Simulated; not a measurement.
All numbers below come from DFT PBE, scalar-relativistic, plane waves, PAW. All cells share a 420 eV cutoff and Γ-centred k meshes spaced about 0.3 Å⁻¹ or finer (0.25 for metals, 2π included). No spin polarisation in the final relaxations.

Formation energies are uncorrected and refer to the elements' standard structures at the same level (Cl₂ as a molecule).

A relaxed structure of Zr2Cl has 20.50 Å³/atom, −0.58 eV/atom against the elements, no gap on its mesh:

```cif
data_structure
_symmetry_space_group_name_H-M 'P6_3/mmc'
_symmetry_Int_Tables_number 194
_cell_length_a 3.3056
_cell_length_b 3.3056
_cell_length_c 13.0005
_cell_angle_alpha 90.000
_cell_angle_beta 90.000
_cell_angle_gamma 120.000
_cell_volume 123.02
loop_
_atom_site_label
_atom_site_type_symbol
_atom_site_symmetry_multiplicity
_atom_site_Wyckoff_symbol
_atom_site_fract_x
_atom_site_fract_y
_atom_site_fract_z
_atom_site_occupancy
Zr1 Zr 4 f 0.33333 0.66667 0.40371 1
Cl1 Cl 2 b 0.00000 0.00000 0.25000 1
```

**Question.** Predict cell, energy and gap of Ti2Cl with the same space group and Wyckoff sites.

**Answer.** Ti2Cl has a = 3.153 Å, c = 11.617 Å: 16.66 Å³/atom, −0.52 eV/atom against the elements, no gap on its mesh. The volume per atom changes by -18.7 % and the formation energy by +0.06 eV/atom (from unrounded values). Covalent radii: Zr 1.75 Å, Ti 1.60 Å; electronegativities 1.33 and 1.54. The cell follows the size of the atom. Ti is surrounded by 3 Cl at 2.62 Å, 3 Ti at 2.73 Å and 6 Ti at 3.15 Å; Cl has 6 Ti at 2.62 Å and 6 Cl at 3.15 Å.

```
Ti Cl
1.0
     3.15259    0.00000    0.00000
    -1.57629    2.73022    0.00000
     0.00000    0.00000   11.61656
Ti Cl
4 2
Direct
  0.33333 0.66667 0.41238
  0.33333 0.66667 0.08762
  0.66667 0.33333 0.91238
  0.66667 0.33333 0.58762
  0.00000 0.00000 0.25000
  0.00000 0.00000 0.75000
```

The two cells were relaxed from separate starts that ended on the same group and sites; neither need be the stable form of its compound. Cells relaxed within their symmetry can be saddle points.

Cost: 4 of the runs behind this (PBE cell relaxation; inputs of 6 atoms) took 57 s to 3.2 min of wall time each, on one thread of Intel Xeon at 2.5 GHz (Skylake/Cascade Lake). Launch command: `dft run input.yaml --threads 1 --pin off --max-ram 2560MiB --backend cpu --events-out ev --progress --plain --runs-dir out`. The hosts were shared, so the times are rough. The program was a development build.
